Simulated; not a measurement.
Mo, a known structure type with other elements, at an estimated volume

```
Mo
1.0
     4.32797    0.00000    0.00000
     0.00000    7.32535    0.00000
     0.00000    0.00000   -4.32221
Mo
8
Cartesian
  0.0000 1.1171 -3.9829
  2.1640 4.7798 -3.9829
  0.0000 2.5456 -1.8218
  2.1640 6.2082 -1.8218
  0.0000 6.2082 -0.3393
  2.1640 2.5456 -0.3393
  0.0000 4.7798 -2.5004
  2.1640 1.1171 -2.5004
```

Method: PBE, non-collinear spin; PAW, plane waves to 420 eV, 5×3×5 Γ-centred mesh, fermi-dirac occupations (width 0.1 eV), atoms fixed.

The state carries no moments; the state need not be the lowest.

(1) What happens at the Fermi level?

(2) What does the stress say?

(3) Which atom feels the largest force, and which way?

(4) Describe some of the short contacts.

Origin: a known structure type with other elements, at an estimated volume, so it need not be a known compound. Caveats: atoms or cell far from equilibrium.

## Answers

(1) It is a metal, with about 6.8 states/eV a cell as the mean within 0.25 eV of the Fermi level, mostly Mo d (90 %).

(2) The pressure is 19.2 GPa (compression positive), so with the atoms held at these fractions the cell would first expand; the forces are large, so a full relaxation may end otherwise. The principal stresses 12.9, 16.2, 28.6 GPa differ, so its shape would change too.

(3) The largest is on Mo3 (and as large on other atoms): 1.06 eV/Å, components (0.00, -0.86, -0.62). It makes 127° with the line to a nearest neighbour, Mo7 at 2.34 Å.

(4) Mo–Mo at 2.33 Å: least valence density 0.81 e/Å³ and ELF 0.37 there. These are pseudo-fields; inside the PAW spheres they differ from the all-electron ones.

Run time: the run behind this (8 atoms in its input) took 2.8 min (wall time) on 4 threads (processor not recorded). The program was a development build.
